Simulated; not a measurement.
# Relaxing GaAs₃

Computed with DFT PBE, scalar-relativistic, plane waves, PAW. Cutoff 420 eV, Γ-centred k mesh, Gaussian smearing, no spin polarisation in the final step.

GaAs₃ was placed on the BiF3 (D0_3) structure type (Fm-3m, No. 225), with Ga in place of Bi, As in place of F, at a guessed volume.

```xyz
4
Lattice="0.0000 3.5748 3.5748 3.5748 0.0000 3.5748 3.5748 3.5748 0.0000" Properties=species:S:1:pos:R:3 pbc="T T T"
Ga    0.0000    0.0000    0.0000
As    3.5748    3.5748    3.5748
As    1.7874    1.7874    1.7874
As    5.3622    5.3622    5.3622
```

Cell and atoms relax at zero pressure; the relaxation can't lower the symmetry of the start. After a coarse first stage the cell is made exact in the group found at 0.06 Å.

Formation energies are uncorrected and refer to the elements' standard structures at the same level.

Question: Which crystal results?

Answer: It keeps Fm-3m (No. 225). The result has the BiF3 (D0_3) structure. Conventional cell: a = 6.733 Å. Around Ga lie 8 As at 2.92 Å and 6 As at 3.37 Å; around As on Wyckoff site b (1 atom of the primitive cell) lie 8 As at 2.92 Å and 6 Ga at 3.37 Å; around As on Wyckoff site c (2 atoms of the primitive cell) lie 4 As at 2.92 Å, 4 Ga at 2.92 Å and 6 As at 3.37 Å.

```xyz
4
Lattice="0.0000 3.3666 3.3666 3.3666 0.0000 3.3666 3.3666 3.3666 0.0000" Properties=species:S:1:pos:R:3 pbc="T T T"
Ga    0.0000    0.0000    0.0000
As    3.3666    3.3666    3.3666
As    1.6833    1.6833    1.6833
As    5.0499    5.0499    5.0499
```

Question: What are its volume, energy, density and gap?

Answer: The volume per atom is 19.08 Å³, the density is 6.41 g/cm³ and the energy over the elements is 0.32 eV/atom. The gap on the 12×12×12 mesh is 0 eV (a metal).

The final run used a 12×12×12 mesh on its 4-atom cell and 0.10 eV smearing. For metals, differences of a few meV/atom aren't resolved. A structure relaxed within its symmetry needn't be a true minimum.

Cost: 3 runs of about 0.9 core-minutes in all, on Arm Neoverse V2 (shared hosts).